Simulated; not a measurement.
Start of a relaxation of YB4:

```cif
data_structure
_symmetry_space_group_name_H-M 'I4/mmm'
_symmetry_Int_Tables_number 139
_cell_length_a 3.7825
_cell_length_b 3.7825
_cell_length_c 7.1518
_cell_angle_alpha 90.000
_cell_angle_beta 90.000
_cell_angle_gamma 90.000
_cell_volume 102.32
loop_
_atom_site_label
_atom_site_type_symbol
_atom_site_symmetry_multiplicity
_atom_site_Wyckoff_symbol
_atom_site_fract_x
_atom_site_fract_y
_atom_site_fract_z
_atom_site_occupancy
Y1 Y 2 a 0.00000 0.00000 0.00000 1
B1 B 4 e 0.00000 0.00000 0.24500 1
B2 B 4 c 0.00000 0.50000 0.00000 1
```

Theory: DFT PBE, scalar-relativistic, plane waves, PAW. Cutoff 420 eV, Gaussian smearing, Γ-centred meshes. Cell and atoms relax first on a coarse mesh and then on a finer one. In between, the cell is made exact in the group found at 0.06 Å. In metals the finer mesh still leaves noise of several meV/atom or more. The steps can't lower the symmetry of their start. No spin polarisation.

A guess keeps its type if space group and coordination stay and the shape of the cell changes little (axis ratios within about 15 %, angles within 6°); the volume may change.

Question: Does this structure survive the relaxation?

Answer: It doesn't keep its type. The symmetry stays I4/mmm (No. 139). The volume per atom grows by 46.7 %, from 10.2 to 15.0 Å³. The shortest distance goes from 1.75 Å (Y–B) to 1.58 Å (B–B). The ratio c/a of the conventional cell changes by a factor of 0.75. Counting neighbours within 15 % of an atom's shortest distance, the start has B 1/2, Y 6 and the end B 1/6, Y 6. In detail, at the end Y has 4 B at 2.36 Å and 2 B at 2.57 Å; around B on a site of symmetry 4mm lie 1 B at 1.58 Å, 4 B at 2.49 Å and 1 Y at 2.57 Å; B on a site of symmetry mmm has 2 Y at 2.36 Å and 4 B at 2.49 Å.

```cif
data_structure
_symmetry_space_group_name_H-M 'I4/mmm'
_symmetry_Int_Tables_number 139
_cell_length_a 4.7238
_cell_length_b 4.7238
_cell_length_c 6.7281
_cell_angle_alpha 90.000
_cell_angle_beta 90.000
_cell_angle_gamma 90.000
_cell_volume 150.13
loop_
_atom_site_label
_atom_site_type_symbol
_atom_site_symmetry_multiplicity
_atom_site_Wyckoff_symbol
_atom_site_fract_x
_atom_site_fract_y
_atom_site_fract_z
_atom_site_occupancy
Y1 Y 2 a 0.00000 0.00000 0.00000 1
B1 B 4 e 0.00000 0.00000 0.38270 1
B2 B 4 c 0.00000 0.50000 0.00000 1
```

The last run used a 12×12×12 mesh for its 5-atom cell and Gaussian smearing of 0.10 eV. The cell is a metal run without spin; a magnetic state may lie lower. Symmetry constrained the relaxation, so the result can be a saddle point.

In counts of neighbours, a slash parts the counts of unlike sites.

Wall time of the runs with 5 atoms in the input, where recorded: PBE single point, 0.91 s; PBE cell relaxation (2 runs), 16 to 28 s each. They ran on one thread of Intel Xeon 6975P-C (Granite Rapids). Launch command: `dft run input.yaml --threads 1 --pin off --max-ram 2560MiB --backend cpu --events-out ev --progress --plain --runs-dir out`. The times give a sense of scale, and aren't a controlled comparison. The hosts were shared, so the times are rough. The program was a development build.
